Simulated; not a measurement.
Method: DFT PBE, scalar-relativistic, plane waves, PAW. All cells share a 420 eV cutoff and Γ-centred k meshes spaced about 0.3 Å⁻¹ or finer (0.25 for metals, 2π included). No spin polarisation in the final relaxations.

These are static total energies at zero pressure. All come from trial cells, and lower structures may exist.

Problem. These unrelaxed guesses for Cd3Te2 are each relaxed within their symmetry. Order them by the energy at which they end, lowest first.
A.

```cif
data_structure
_symmetry_space_group_name_H-M 'P-4m2'
_symmetry_Int_Tables_number 115
_cell_length_a 4.4000
_cell_length_b 4.4000
_cell_length_c 8.6000
_cell_angle_alpha 90.000
_cell_angle_beta 90.000
_cell_angle_gamma 90.000
_cell_volume 166.50
loop_
_atom_site_label
_atom_site_type_symbol
_atom_site_symmetry_multiplicity
_atom_site_Wyckoff_symbol
_atom_site_fract_x
_atom_site_fract_y
_atom_site_fract_z
_atom_site_occupancy
Cd1 Cd 2 f 0.50000 0.50000 0.34000 1
Cd2 Cd 1 a 0.00000 0.00000 0.00000 1
Te1 Te 2 g 0.00000 0.50000 0.17500 1
```

B.

```cif
data_structure
_symmetry_space_group_name_H-M 'P6_3/mmc'
_symmetry_Int_Tables_number 194
_cell_length_a 3.9036
_cell_length_b 3.9036
_cell_length_c 19.2430
_cell_angle_alpha 90.000
_cell_angle_beta 90.000
_cell_angle_gamma 120.000
_cell_volume 253.94
loop_
_atom_site_label
_atom_site_type_symbol
_atom_site_symmetry_multiplicity
_atom_site_Wyckoff_symbol
_atom_site_fract_x
_atom_site_fract_y
_atom_site_fract_z
_atom_site_occupancy
Cd1 Cd 4 f 0.33333 0.66667 0.84388 1
Cd2 Cd 2 a 0.00000 0.00000 0.00000 1
Te1 Te 4 f 0.66667 0.33333 0.91410 1
```

C.

```cif
data_structure
_symmetry_space_group_name_H-M 'R-3m:H'
_symmetry_Int_Tables_number 166
_cell_length_a 4.3000
_cell_length_b 4.3000
_cell_length_c 25.2000
_cell_angle_alpha 90.000
_cell_angle_beta 90.000
_cell_angle_gamma 120.000
_cell_volume 403.52
loop_
_atom_site_label
_atom_site_type_symbol
_atom_site_symmetry_multiplicity
_atom_site_Wyckoff_symbol
_atom_site_fract_x
_atom_site_fract_y
_atom_site_fract_z
_atom_site_occupancy
Cd1 Cd 6 c 0.00000 0.00000 0.79000 1
Cd2 Cd 3 a 0.00000 0.00000 0.00000 1
Te1 Te 6 c 0.66667 0.33333 0.73333 1
```

D.

```cif
data_structure
_symmetry_space_group_name_H-M 'P6_3/mmc'
_symmetry_Int_Tables_number 194
_cell_length_a 4.6212
_cell_length_b 4.6212
_cell_length_c 13.8189
_cell_angle_alpha 90.000
_cell_angle_beta 90.000
_cell_angle_gamma 120.000
_cell_volume 255.57
loop_
_atom_site_label
_atom_site_type_symbol
_atom_site_symmetry_multiplicity
_atom_site_Wyckoff_symbol
_atom_site_fract_x
_atom_site_fract_y
_atom_site_fract_z
_atom_site_occupancy
Cd1 Cd 2 b 0.00000 0.00000 0.25000 1
Cd2 Cd 4 f 0.33333 0.66667 0.93000 1
Te1 Te 4 f 0.33333 0.66667 0.14300 1
```

Solution. A (ends in P-4m2, 0 meV/atom), B (ends in P6_3/mmc, 21 meV/atom), C (ends in R-3m, anti-tetradymite type, 59 meV/atom), D (ends in P6_3/mmc, 70 meV/atom).

The k mesh leaves some 4 meV/atom of noise in the energy of each metallic cell. No dispersion correction is applied, so the spacing and binding between layers, chains or molecules are poorly described (P6_3/mmc at 37.6 Å³/atom), and this can change margins and order among such cells. Spin–orbit coupling, which can matter for Te, is left out. Cells relaxed within their symmetry can be saddle points. Some candidate types were left out of the draw beforehand, so a known form may be missing.

Cost: 8 of the runs behind this (PBE cell relaxation; inputs of 5 to 10 atoms) took 26 s to 7.5 min of wall time each (median 3 min), on one thread of Arm Neoverse V2. Launch command: `dft run input.yaml --threads 1 --pin off --max-ram 2560MiB --backend cpu --events-out ev --progress --plain --runs-dir out`. The hosts were shared with other jobs. The program was a development build.
